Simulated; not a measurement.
## Formation energy of CaSi2 in the AlB2-type structure

The computed numbers are results of PBE, scalar-relativistic (no spin polarisation) in a plane-wave PAW code at 420 eV, Γ-centred 10×10×8 mesh, 0.05 eV Gaussian smearing; PAW files: the program's generated set soft_2.

The start was a prototype's sites filled with these elements. The Crystallography Open Database lists the compound in space group P-3m1, so this is a trial structure.

It takes space group P6/mmm (No. 191, hexagonal). The conventional cell has a = 4.092 Å, b = 4.092 Å, c = 4.245 Å, α = 90.00°, β = 90.00°, γ = 120.00°. Around Ca (site symmetry 6/mmm) lie 12 Si at 3.18 Å. Around Si (site symmetry -6m2) lie 3 Si at 2.36 Å. (Neighbours are counted to 15 % beyond the shortest distance.)

The elements were computed in their standard states with the same datasets, cutoff and functional. Total energies depend on the potentials used, so only differences within one code and one set of settings carry meaning.

Energy of the relaxed cell (3 atoms, smearing extrapolated to zero): -3089.398 eV. Elements, in eV/atom: Ca -1816.860, Si -635.810.

**Question.** What is the formation energy?

**Answer.** [-3089.398 − (1 × -1816.860 + 2 × -635.810)] / 3 = -0.31 eV/atom, or -30 kJ per mole of atoms.

The value is for 0 K, without zero-point energy. A negative value shows stability against the elements alone, not against other compounds or structures.

Cost: the PBE single point behind this (3 atoms in its input) took 12 s (wall time) on 2 threads of Arm Neoverse V2, with a peak memory of 0.39 GiB. The command was `dft run input.yaml --threads 2 --pin off --max-ram 2662MiB --backend cpu --events-out ev --progress --plain --runs-dir out`. The host was shared, and the program was a development build.
